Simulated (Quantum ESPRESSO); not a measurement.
A run of Quantum ESPRESSO 7.5:

pw.in

```
&CONTROL
  calculation = 'scf'
  prefix = 'pwscf'
  outdir = './tmp'
  pseudo_dir = './pseudo'
  tprnfor = .true.
  tstress = .true.
  disk_io = 'low'
/
&SYSTEM
  ibrav = 0
  celldm(1) = 8
  nat = 2
  ntyp = 2
  ecutwfc = 60
  ecutrho = 480
  nbnd = 14
  occupations = 'smearing'
  smearing = 'fd'
  degauss = 0.00367493
/
&ELECTRONS
  conv_thr = 4d-10
  electron_maxstep = 120
  mixing_beta = 0.5
/
ATOMIC_SPECIES
Y     88.9058 Y_pbe_v1.uspp.F.UPF
N     14.0070 N.pbe-n-radius_5.UPF
CELL_PARAMETERS alat
  0.7924779097807   0.0000000000000   0.0000000000000
 -0.3962377738115   0.6863060096263   0.0000000000000
  0.0000000000000   0.0000000000000   0.7211005918959
ATOMIC_POSITIONS crystal
Y      0.6666700000    0.3333300000    0.0000000000
N      0.3333300000    0.6666700000    0.5000000000
K_POINTS automatic
9 9 9 0 0 0
```

File pp_density.in:

```
&INPUTPP
  prefix = 'pwscf'
  outdir = './tmp'
  filplot = 'density.dat'
  plot_num = 0
/
&PLOT
  nfile = 1
  filepp(1) = 'density.dat'
  iflag = 3
  output_format = 6
  fileout = 'density.cube'
/
```

The input pp_potential.in:

```
&INPUTPP
  prefix = 'pwscf'
  outdir = './tmp'
  filplot = 'potential.dat'
  plot_num = 11
/
&PLOT
  nfile = 1
  filepp(1) = 'potential.dat'
  iflag = 3
  output_format = 6
  fileout = 'potential.cube'
/
```

Potentials or basis: SSSP 1.3 efficiency PBE.

Run with:

```sh
$ OMP_NUM_THREADS=1 pw.x -in pw.in > pw.out
$ OMP_NUM_THREADS=1 pp.x -in pp_density.in > pp_density.out
$ OMP_NUM_THREADS=1 pp.x -in pp_potential.in > pp_potential.out
```

Hardware: 1 thread of Arm Neoverse V1 (shared host).

**Question.** Estimate the wall time of this run.

**Answer.** Run time: 63 s on 1 thread of Arm Neoverse V1 (shared host), peak memory 0.23 GiB. Counts: scf iterations 11, k pools 1, bands 14, k points 205, g dense 35633.
